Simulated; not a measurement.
Al2GaSb3, ordered on the zincblende lattice with 6 atoms a cell, 6 atoms and 64 valence electrons in a cell of about 176 Å³, was run 8 times in a plane-wave code, each time on 4 threads of AMD EPYC 9R45 96-Core Processor (Zen 5), with other jobs on the host.

```
                   run   k mesh  irreducible k  cutoff (eV)  plane waves  bands  SCF iterations  wall time  peak host memory (GiB)
       relaxation, PBE    6×6×2             14          420         3581     39              33          ?                       ?
    relaxation, r2SCAN    6×6×2             14          500         4413     39              33      8.5 s                    0.95
            bands, PBE  12×12×4             69          420         3437     37               8          ?                       ?
  single point, r2SCAN  12×12×4             69          500         4413     37               8      8.7 s                     1.1
   single point, HSE06    6×6×2             14          420         3437     37              21       76 s                     3.6
 single point, PBE+SOC  12×12×4             69          420         3437     74               9          ?                       ?
field response, r2SCAN    6×6×2             26          500         4413     39              16    2.7 min                     4.9
    single point, PBE0    6×6×2             14          420         3437     37              24          ?                       ?
```

**Question.** What time and memory did the runs marked ? need?

**Answer.**
```
                  run  wall time  peak host memory (GiB)
           bands, PBE        7 s                    0.87
   single point, PBE0       81 s                     3.6
      relaxation, PBE      3.8 s                    0.58
single point, PBE+SOC       27 s                     2.2
```

Only the levels marked +SOC include spin-orbit coupling.
